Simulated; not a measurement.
The system is RuCl2.

```
Ru Cl
1.0
     3.13540   -1.92206    0.00000
     3.13540    1.92206    0.00000
    -0.00617    0.00000    8.84314
Ru Cl
2 4
Direct
  0.00000 0.00000 0.00000
  0.00000 0.00000 0.50000
  0.68790 0.68790 0.14445
  0.68790 0.68790 0.64445
  0.31210 0.31210 0.35555
  0.31210 0.31210 0.85555
```

The cell comes from a database or a generator and needn't be the stable form of this composition.

The cell isn't the ideal one: another cell of the same crystal, with 6 atoms.

Base run:

```yaml
Program: an electronic-structure code
Functional: PBE
Potentials_or_basis: built-in PAW
Cutoff: 420 eV
Density_cutoff: 1680 eV
k_mesh: 6 × 6 × 2
Occupations: gaussian, width 0.05 eV
Spin: collinear spin, ferrimagnetic start
Starting_moments: "[1.0, -0.5, 0.0, 0.0, 0.0, 0.0] μB"
Hubbard_terms: Ru d U = 3 eV
```

Its results: band gap on the k mesh 1.85 eV; pressure 2.4 GPa; net moment 0.00 μB per cell; largest force 2.329 eV/Å.

Task: The run is repeated on the same cell with these changes: functional from PBE to r2SCAN; cutoff from 420 eV to 500 eV; density cutoff from 1680 eV to 2000 eV. What comes out?

Result: Band gap on the k mesh 2.49 eV; pressure 4.3 GPa; net moment 0.00 μB per cell; largest force 2.285 eV/Å.

r2SCAN gives the wider gap, since meta-GGAs in the generalised Kohn-Sham scheme recover part of the derivative discontinuity.

Caveats: the magnetic or orbital state may not be the lowest; forces of over 1 eV/Å show positions far from the minimum, so gaps and moduli don't describe the material at rest; the PAW data sets come from PBE, with cores solved anew for the run's functional, which leaves a small shift of forces and pressure (some runs).

A k mesh can miss the band edges.

Not every run made on this cell is shown here.

Wall times with 6 atoms in the input: PBE+U single point, 1.8 min; r2SCAN+U single point, 6.1 min. They ran on 2 threads of Arm Neoverse V2. Launch command: `dft run input.yaml --threads 2 --pin off --max-ram 5632MiB --backend cpu --events-out ev --progress --plain --runs-dir out`. This isn't a like-for-like benchmark. The hosts were shared, so the times are rough. The program was a development build.
